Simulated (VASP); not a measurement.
# Ni5C2 in VASP: a series of runs, part 2 of 2

VASP 6.6.1. The steps go on from the part before.

### 4 Single point, PBE+D3(BJ), collinear spin, ferromagnetic start

INCAR

```
SYSTEM = Ni5C2
PREC     = Accurate       ! precision mode
ENCUT    = 520            ! plane-wave cutoff, eV
EDIFF    = 1E-7           ! SCF threshold, eV
ISMEAR   = -1             ! smearing method
SIGMA    = 0.05           ! smearing width, eV
LREAL    = .False.        ! projectors in reciprocal space
LASPH    = .True.         ! aspherical terms in the spheres
NELM     = 150            ! most SCF steps
ALGO     = Normal         ! electronic algorithm
ISIF     = 2              ! what is computed and relaxed
LWAVE    = .False.        ! write WAVECAR
LCHARG   = .False.        ! write CHGCAR
ISPIN    = 2              ! spin polarisation
MAGMOM   = 1 1 1 1 1 0 0  ! initial moments
LORBIT   = 11             ! projections on sites
LMAXMIX  = 4              ! l up to which the mixer works
GGA      = PE             ! functional
IVDW     = 12             ! dispersion correction
```

KPOINTS

```
Automatic mesh
0
Gamma
  12 12 1
  0 0 0
```

POSCAR

```
Ni5C2
1.0
    2.4920000000      0.0000000000      0.0000000000
   -1.2460000000      2.1581353062      0.0000000000
    0.0000000000      0.0000000000     23.8360000000
Ni C
5 2
Direct
    0.0000000000      0.0000000000      0.2726967612
    0.3333333333      0.6666666667      0.3580298708
    0.6666666667      0.3333333333      0.4433629804
    0.0000000000      0.0000000000      0.5286960899
    0.3333333333      0.6666666667      0.6140291995
    0.3333333333      0.6666666667      0.7273032388
    0.6666666667      0.3333333333      0.7273032388
```

Potentials or basis: VASP PAW PBE potentials, release 64 (Ni, C).

Run with:

```bash
$ cat potpaw_PBE.64/Ni/POTCAR potpaw_PBE.64/C/POTCAR > POTCAR
$ mpirun -np 1 vasp_std > vasp.out
```

OUTCAR:

```text
SYSTEM = Ni5C2
   PREC = Accurate
   ENCUT = 520
   EDIFF = 1E-7
   ISMEAR = -1
   LREAL = .False.
   LASPH = .True.
   NELM = 150
   ISIF = 2
   ISPIN = 2
   LORBIT = 11
   GGA = PE
   IVDW = 12
 IVDW          = 12

 ion  position               nearest neighbor table
   1  0.000  0.000  0.273-   2 2.49   2 2.49   2 2.49
   2  0.333  0.667  0.358-   3 2.49   1 2.49   3 2.49   1 2.49   1 2.49   3 2.49
   3  0.667  0.333  0.443-   4 2.49   4 2.49   4 2.49   2 2.49   2 2.49   2 2.49
   4  0.000  0.000  0.529-   3 2.49   3 2.49   3 2.49   5 2.49   5 2.49   5 2.49
   5  0.333  0.667  0.614-   4 2.49   4 2.49   4 2.49
   6  0.333  0.667  0.727-   7 1.44   7 1.44   7 1.44
   7  0.667  0.333  0.727-   6 1.44   6 1.44   6 1.44

  LATTYP: Found a hexagonal cell.
 ALAT       =     2.4920000000
 C/A-ratio  =     9.5650080257

  Lattice vectors:

 A1 = (   2.4920000000,   0.0000000000,   0.0000000000)
 A2 = (  -1.2460000000,   2.1581353062,   0.0000000000)
 A3 = (   0.0000000000,   0.0000000000,  23.8360000000)

Analysis of symmetry for initial positions (statically):
=====================================================================
 Subroutine PRICEL returns:
 Original cell was already a primitive cell.

 Routine SETGRP: Setting up the symmetry group for a
 hexagonal supercell.

 Subroutine GETGRP returns: Found  6 space group operations
 (whereof  6 operations were pure point group operations)
 out of a pool of 24 trial point group operations.

The static configuration has the point symmetry C_3v.

Analysis of symmetry for dynamics (positions and initial velocities):
=====================================================================
 Subroutine PRICEL returns:
 Original cell was already a primitive cell.

 Routine SETGRP: Setting up the symmetry group for a
 hexagonal supercell.

 Subroutine GETGRP returns: Found  6 space group operations
[... 181 lines left out ...]
      1     -17.0728      1.00000
      2      -6.0328      1.00000
      3      -5.6889      1.00000
      4      -4.8436      1.00000
      5      -3.5495      1.00000
      6      -2.4199      1.00000
[... 749 lines left out ...]
     36       8.5570      0.00000
     37       9.6315      0.00000
 Fermi energy:         2.7357444611

 spin component 2

 k-point     1 :       0.0000    0.0000    0.0000
  band No.  band energies     occupation
      1     -17.0702      1.00000
      2      -6.0540      1.00000
      3      -5.7005      1.00000
      4      -4.8655      1.00000
      5      -3.5326      1.00000
      6      -2.2310      1.00000
[... 749 lines left out ...]
     36       8.8022      0.00000
     37       9.9001      0.00000

------------------------ aborting loop because EDIFF is reached ----------------------------------------

 Edisp (eV)   -2.23673

 E8    (eV) :    -0.9465

  FORCE on cell =-STRESS in cart. coord.  units (eV):
  Direction    XX          YY          ZZ          XY          YZ          ZX
  --------------------------------------------------------------------------------------
  -------------------------------------------------------------------------------------
  Total      -3.96881    -3.96881    -2.13292     0.00000     0.00000     0.00000
  in kB     -49.60328   -49.60328   -26.65786     0.00000     0.00000     0.00000
  external pressure =      -41.95 kB  Pullay stress =        0.00 kB

 VOLUME and BASIS-vectors are now :
 -----------------------------------------------------------------------------
  energy-cutoff  :      520.00
  volume of cell :      128.19
      direct lattice vectors                 reciprocal lattice vectors
     2.492000000  0.000000000  0.000000000     0.401284109  0.231681488  0.000000000
    -1.246000000  2.158135306  0.000000000     0.000000000  0.463362977  0.000000000
     0.000000000  0.000000000 23.836000000     0.000000000  0.000000000  0.041953348

 POSITION                                       TOTAL-FORCE (eV/Angst)
 -----------------------------------------------------------------------------------
      0.00000      0.00000      6.50000        -0.000000      0.000000      0.253350
     -0.00000      1.43876      8.53400         0.000000      0.000000     -0.013040
      1.24600      0.71938     10.56800         0.000000      0.000000      0.024608
      0.00000      0.00000     12.60200        -0.000000      0.000000      0.011531
     -0.00000      1.43876     14.63600         0.000000     -0.000000     -0.280900
     -0.00000      1.43876     17.33600        -0.000000      0.000000     -0.053949
      1.24600      0.71938     17.33600        -0.000000      0.000000      0.058399
 -----------------------------------------------------------------------------------
    total drift:                                0.000001     -0.000001      0.000049

  FREE ENERGIE OF THE ION-ELECTRON SYSTEM (eV)
  ---------------------------------------------------
  free  energy   TOTEN  =       -46.7088540658 eV

  energy  without entropy=      -46.6324065215  energy(sigma->0) =      -46.67063029

 total charge

# of ion       s       p       d       tot
------------------------------------------
    1        0.488   0.378   8.299   9.165
    2        0.492   0.491   8.308   9.291
    3        0.498   0.495   8.306   9.299
    4        0.491   0.493   8.306   9.290
    5        0.482   0.390   8.328   9.200
    6        0.854   1.760   0.000   2.614
    7        0.857   1.749   0.000   2.606
--------------------------------------------------
tot          4.162   5.757  41.547  51.466

 magnetization (x)

# of ion       s       p       d       tot
------------------------------------------
    1       -0.003  -0.023   0.735   0.709
    2       -0.006  -0.026   0.748   0.716
    3       -0.005  -0.025   0.717   0.687
    4       -0.006  -0.025   0.748   0.717
    5       -0.002  -0.022   0.700   0.676
    6       -0.000  -0.006   0.000  -0.007
    7        0.001   0.009   0.000   0.010
--------------------------------------------------
tot         -0.022  -0.117   3.647   3.508
```

Run time: 12 min. Hardware: 1 thread of Intel Xeon Platinum 8488C (Sapphire Rapids), shared host; peak memory 0.37 GiB.

What came out:

| Property | Result |
| --- | --- |
| Free energy | -46.7089 eV |
| Largest force | 0.281 eV/Å |
| Band gap on the k mesh | none (metal or under the smearing width) |
| Net moment | 3.44 μB per cell |
| Site moments | Ni +0.71, +0.72, +0.69, +0.68; C -0.01, +0.01 μB |
| Valence electrons inside the program's atomic spheres | Ni 9.16, 9.29, 9.30, 9.20; C 2.61 |
| Dispersion energy per atom | -0.320 eV |

Forces on the atoms (eV/Å):
```
Ni   0.000  0.000  0.253
Ni   0.000  0.000 -0.013
Ni   0.000  0.000  0.025
Ni   0.000  0.000  0.012
Ni   0.000  0.000 -0.281
C    0.000  0.000 -0.054
C    0.000  0.000  0.058
```

Levels at points of the mesh, in eV from the Fermi level:
Spin up:
```tsv
k point	band 29	band 30	band 31	band 32	band 33	band 34
(0.00, 0.00, 0.00)	-1.03	-0.74	-0.74	-0.65	-0.65	-0.22
(0.50, 0.00, 0.00)	-0.43	0.20	0.99	1.73	2.30	2.56
```
Spin down:
| k point | band 23 | band 24 | band 25 | band 26 | band 27 | band 28 | band 29 | band 30 |
| --- | --- | --- | --- | --- | --- | --- | --- | --- |
| (0.00, 0.00, 0.00) | -1.32 | -0.67 | -0.67 | -0.57 | -0.57 | -0.35 | -0.35 | -0.09 |
| (0.50, 0.00, 0.00) | 0.02 | 0.17 | 0.21 | 0.22 | 0.32 | 0.36 | 0.43 | 0.45 |

### 5 Single point, PBE+D4, collinear spin, ferromagnetic start

INCAR, as its differences from that of step 4:

```diff
@@ -18,2 +18,2 @@
 GGA      = PE             ! functional
-IVDW     = 12             ! dispersion correction
+IVDW     = 13             ! dispersion correction
```

KPOINTS is that of step 4.

POSCAR is that of step 4.

Run with:

```bash
$ cat potpaw_PBE.64/Ni/POTCAR potpaw_PBE.64/C/POTCAR > POTCAR
$ mpirun -np 1 vasp_std > vasp.out
```

It took 12 min on 1 thread of Intel Xeon Platinum 8488C (Sapphire Rapids), shared host; peak memory 0.37 GiB.

It converged, with:

* Free energy: -46.7862 eV
* Largest force: 0.251 eV/Å
* Band gap on the k mesh: none (metal or under the smearing width)
* Net moment: 3.44 μB per cell
* Site moments: Ni +0.71, +0.72, +0.69, +0.68; C -0.01, +0.01 μB
* Valence electrons inside the program's atomic spheres: Ni 9.16, 9.29, 9.30, 9.20; C 2.61
* Dispersion energy per atom: -0.331 eV

Forces in eV/Å, atoms in the order of the input:
```
Ni   0.000  0.000  0.251
Ni   0.000  0.000 -0.014
Ni   0.000  0.000  0.016
Ni   0.000  0.000  0.003
Ni   0.000  0.000 -0.196
C    0.000  0.000 -0.096
C    0.000  0.000  0.037
```

Levels at points of the mesh, in eV from the Fermi level:
Spin up:
| k point | band 29 | band 30 | band 31 | band 32 | band 33 | band 34 |
| --- | --- | --- | --- | --- | --- | --- |
| (0.00, 0.00, 0.00) | -1.03 | -0.74 | -0.74 | -0.65 | -0.65 | -0.22 |
| (0.50, 0.00, 0.00) | -0.43 | 0.20 | 0.99 | 1.73 | 2.30 | 2.56 |
Spin down:
```csv
k point,band 22,band 23,band 24,band 25,band 26,band 27,band 28,band 29,band 30,band 31
"(0.00, 0.00, 0.00)",-1.32,-1.32,-0.67,-0.67,-0.57,-0.57,-0.35,-0.35,-0.09,-0.03
"(0.50, 0.00, 0.00)",-0.21,0.02,0.17,0.21,0.22,0.32,0.36,0.43,0.45,1.22
```

### 6 Single point, PBE+TS, collinear spin, ferromagnetic start

INCAR, as its differences from that of step 5:

```diff
@@ -18,2 +18,2 @@
 GGA      = PE             ! functional
-IVDW     = 13             ! dispersion correction
+IVDW     = 2              ! dispersion correction
```

KPOINTS is that of step 5.

POSCAR is that of step 5.

Potentials or basis: VASP PAW PBE potentials, release 64 (Ni, C).

Run with:

```bash
$ cat potpaw_PBE.64/Ni/POTCAR potpaw_PBE.64/C/POTCAR > POTCAR
$ mpirun -np 1 vasp_std > vasp.out
```

OUTCAR:

```text
SYSTEM = Ni5C2
   PREC = Accurate
   ENCUT = 520
   EDIFF = 1E-7
   ISMEAR = -1
   LREAL = .False.
   LASPH = .True.
   NELM = 150
   ISIF = 2
   ISPIN = 2
   LORBIT = 11
   GGA = PE
   IVDW = 2
  IVDW =   2

 ion  position               nearest neighbor table
   1  0.000  0.000  0.273-   2 2.49   2 2.49   2 2.49
   2  0.333  0.667  0.358-   3 2.49   1 2.49   3 2.49   1 2.49   1 2.49   3 2.49
   3  0.667  0.333  0.443-   4 2.49   4 2.49   4 2.49   2 2.49   2 2.49   2 2.49
   4  0.000  0.000  0.529-   3 2.49   3 2.49   3 2.49   5 2.49   5 2.49   5 2.49
   5  0.333  0.667  0.614-   4 2.49   4 2.49   4 2.49
   6  0.333  0.667  0.727-   7 1.44   7 1.44   7 1.44
   7  0.667  0.333  0.727-   6 1.44   6 1.44   6 1.44

  LATTYP: Found a hexagonal cell.
 ALAT       =     2.4920000000
 C/A-ratio  =     9.5650080257

  Lattice vectors:

 A1 = (   2.4920000000,   0.0000000000,   0.0000000000)
 A2 = (  -1.2460000000,   2.1581353062,   0.0000000000)
 A3 = (   0.0000000000,   0.0000000000,  23.8360000000)

Analysis of symmetry for initial positions (statically):
=====================================================================
 Subroutine PRICEL returns:
 Original cell was already a primitive cell.

 Routine SETGRP: Setting up the symmetry group for a
 hexagonal supercell.

 Subroutine GETGRP returns: Found  6 space group operations
 (whereof  6 operations were pure point group operations)
 out of a pool of 24 trial point group operations.

The static configuration has the point symmetry C_3v.

Analysis of symmetry for dynamics (positions and initial velocities):
=====================================================================
 Subroutine PRICEL returns:
 Original cell was already a primitive cell.

 Routine SETGRP: Setting up the symmetry group for a
 hexagonal supercell.

 Subroutine GETGRP returns: Found  6 space group operations
[... 945 lines left out ...]
      2      -6.0540      1.00000
      3      -5.7005      1.00000
      4      -4.8655      1.00000
      5      -3.5326      1.00000
      6      -2.2310      1.00000
[... 749 lines left out ...]
     36       8.8022      0.00000
     37       9.9001      0.00000

------------------------ aborting loop because EDIFF is reached ----------------------------------------

  Hirshfeld charges:
            ion         q(e)
   ------------------------------
      1     Ni      -0.00642298
      2     Ni       0.00262022
      3     Ni      -0.00021893
      4     Ni       0.00366823
      5     Ni       0.01124416
      6     C       -0.00960908
      7     C       -0.00128161

  Tkatchenko/Scheffler method for vdW energy calculation

  Number of pair interactions contributing to vdW energy:  113178

  Edisp (eV):   -3.85675

  FORCE on cell =-STRESS in cart. coord.  units (eV):
  Direction    XX          YY          ZZ          XY          YZ          ZX
  --------------------------------------------------------------------------------------
  -------------------------------------------------------------------------------------
  Total      -7.68173    -7.68173    -4.38422     0.00000     0.00000     0.00000
  in kB     -96.00846   -96.00846   -54.79518     0.00000     0.00000     0.00000
  external pressure =      -82.27 kB  Pullay stress =        0.00 kB

 VOLUME and BASIS-vectors are now :
 -----------------------------------------------------------------------------
  energy-cutoff  :      520.00
  volume of cell :      128.19
      direct lattice vectors                 reciprocal lattice vectors
     2.492000000  0.000000000  0.000000000     0.401284109  0.231681488  0.000000000
    -1.246000000  2.158135306  0.000000000     0.000000000  0.463362977  0.000000000
     0.000000000  0.000000000 23.836000000     0.000000000  0.000000000  0.041953348

 POSITION                                       TOTAL-FORCE (eV/Angst)
 -----------------------------------------------------------------------------------
      0.00000      0.00000      6.50000         0.000000     -0.000000      0.449103
     -0.00000      1.43876      8.53400         0.000000     -0.000000      0.104397
      1.24600      0.71938     10.56800        -0.000000      0.000000      0.030345
      0.00000      0.00000     12.60200         0.000000     -0.000000     -0.064016
     -0.00000      1.43876     14.63600        -0.000000     -0.000000     -0.510935
     -0.00000      1.43876     17.33600         0.000000     -0.000000     -0.041031
      1.24600      0.71938     17.33600        -0.000000     -0.000000      0.032136
 -----------------------------------------------------------------------------------
    total drift:                                0.000001     -0.000001      0.000049

  FREE ENERGIE OF THE ION-ELECTRON SYSTEM (eV)
  ---------------------------------------------------
  free  energy   TOTEN  =       -48.3288735537 eV

  energy  without entropy=      -48.2524260095  energy(sigma->0) =      -48.29064978

 total charge

# of ion       s       p       d       tot
------------------------------------------
    1        0.488   0.378   8.299   9.165
    2        0.492   0.491   8.308   9.291
    3        0.498   0.495   8.306   9.299
    4        0.491   0.493   8.306   9.290
    5        0.482   0.390   8.328   9.200
    6        0.854   1.760   0.000   2.614
    7        0.857   1.749   0.000   2.606
--------------------------------------------------
tot          4.162   5.757  41.547  51.466

 magnetization (x)

# of ion       s       p       d       tot
------------------------------------------
    1       -0.003  -0.023   0.735   0.709
    2       -0.006  -0.026   0.748   0.716
    3       -0.005  -0.025   0.717   0.687
    4       -0.006  -0.025   0.748   0.717
    5       -0.002  -0.022   0.700   0.676
    6       -0.000  -0.006   0.000  -0.007
    7        0.001   0.009   0.000   0.010
--------------------------------------------------
tot         -0.022  -0.117   3.647   3.508
```

OSZICAR:

```text
N       E                     dE             d eps       ncg     rms          rms(c)
DAV:   1     0.460454602989E+03    0.46045E+03   -0.26497E+04  2812   0.182E+03
DAV:   2     0.628279647079E+01   -0.45417E+03   -0.43096E+03  2907   0.389E+02
[... 43 lines left out ...]
DAV:  46    -0.444721202118E+02   -0.14042E-05   -0.81413E-08  1915   0.205E-03    0.415E-04
DAV:  47    -0.444721210902E+02   -0.87834E-06   -0.44804E-08  1801   0.100E-03    0.296E-04
DAV:  48    -0.444721217691E+02   -0.67894E-06   -0.26154E-08  1811   0.913E-04    0.479E-04
DAV:  49    -0.444721220461E+02   -0.27693E-06   -0.12038E-08  1710   0.580E-04    0.426E-04
DAV:  50    -0.444721221567E+02   -0.11064E-06   -0.66694E-09  1712   0.381E-04    0.286E-04
DAV:  51    -0.444721221387E+02    0.18022E-07   -0.22162E-09  1674   0.208E-04
   1 F= -.48328874E+02 E0= -.48290650E+02  d E =-.764475E-01  mag=     3.4421
```

stdout:

```text
POSCAR found type information on POSCAR NiC
 POSCAR found :  2 types and       7 ions
 scaLAPACK will be used
 LDA part: xc-table for (Slater+PW92), standard interpolation
 POSCAR, INCAR and KPOINTS ok, starting setup
 FFT: planning ... GRIDC
 FFT: planning ... GRID_SOFT
 FFT: planning ... GRID
 WAVECAR not read
 entering main loop
 augmentation electrons   57.9811788477206
 total        electrons   57.9811788477206
 augmentation electrons -3.190172495151182E-003
 total        electrons -3.190172495151182E-003
 augmentation electrons   96.9128156748661
 total        electrons   96.9128156748661
 augmentation electrons   90.7331892048661
 total        electrons   90.7331892048661
 augmentation electrons   31.0437065210853
 soft         electrons   26.9374722377320
 total        electrons   57.9811787588173
 augmentation electrons   3.23832906472576
 soft         electrons  0.200531265590998
 total        electrons   3.43886033031676
 translations:           3           3           0
```

It took 11 min on 1 thread of Intel Xeon Platinum 8488C (Sapphire Rapids), shared host; peak memory 0.36 GiB.

Results:

- Free energy: -48.3289 eV
- Largest force: 0.511 eV/Å
- Band gap on the k mesh: none (metal or under the smearing width)
- Net moment: 3.44 μB per cell
- Site moments: Ni +0.71, +0.72, +0.69, +0.68; C -0.01, +0.01 μB
- Valence electrons inside the program's atomic spheres: Ni 9.16, 9.29, 9.30, 9.20; C 2.61
- Hirshfeld charges: Ni -0.01, +0.00, -0.00, +0.01; C -0.01, -0.00 e
- Dispersion energy per atom: -0.551 eV

Forces in eV/Å, atoms in the order of the input:
```
Ni   0.000  0.000  0.449
Ni   0.000  0.000  0.104
Ni   0.000  0.000  0.030
Ni   0.000  0.000 -0.064
Ni   0.000  0.000 -0.511
C    0.000  0.000 -0.041
C    0.000  0.000  0.032
```

Levels at points of the mesh, in eV from the Fermi level:
Spin up:
| k point | band 29 | band 30 | band 31 | band 32 | band 33 | band 34 |
| --- | --- | --- | --- | --- | --- | --- |
| (0.00, 0.00, 0.00) | -1.03 | -0.74 | -0.74 | -0.65 | -0.65 | -0.22 |
| (0.50, 0.00, 0.00) | -0.43 | 0.20 | 0.99 | 1.73 | 2.30 | 2.56 |
Spin down:
| k point | band 22 | band 23 | band 24 | band 25 | band 26 | band 27 | band 28 | band 29 | band 30 | band 31 |
| --- | --- | --- | --- | --- | --- | --- | --- | --- | --- | --- |
| (0.00, 0.00, 0.00) | -1.32 | -1.32 | -0.67 | -0.67 | -0.57 | -0.57 | -0.35 | -0.35 | -0.09 | -0.03 |
| (0.50, 0.00, 0.00) | -0.21 | 0.02 | 0.17 | 0.21 | 0.22 | 0.32 | 0.36 | 0.43 | 0.45 | 1.22 |

Caveat: atom-pairwise D2, TS and ULG terms overbind metals.

### 7 The runs side by side

```csv
level,potentials or basis,gap on the mesh (eV),moment (μB),largest force (eV/Å)
LDA,"VASP PAW LDA potentials, release 64 (Ni, C)",none,3.19,0.73
PBE,"VASP PAW PBE potentials, release 64 (Ni, C)",none,3.44,0.23
PBE+D3(BJ),"VASP PAW PBE potentials, release 64 (Ni, C)",none,3.44,0.28
PBE+D4,"VASP PAW PBE potentials, release 64 (Ni, C)",none,3.44,0.25
PBE+TS,"VASP PAW PBE potentials, release 64 (Ni, C)",none,3.44,0.51
```

Alike in all rows: task single point; spin collinear, ferromagnetic start; cell as given; k mesh 12 × 12 × 1; cutoff (eV) 520; smearing fermi-dirac 0.05 eV.

Caveats: atom-pairwise D2, TS and ULG terms overbind metals (some runs).

Absolute energies hang on the potentials; compare differences alone.
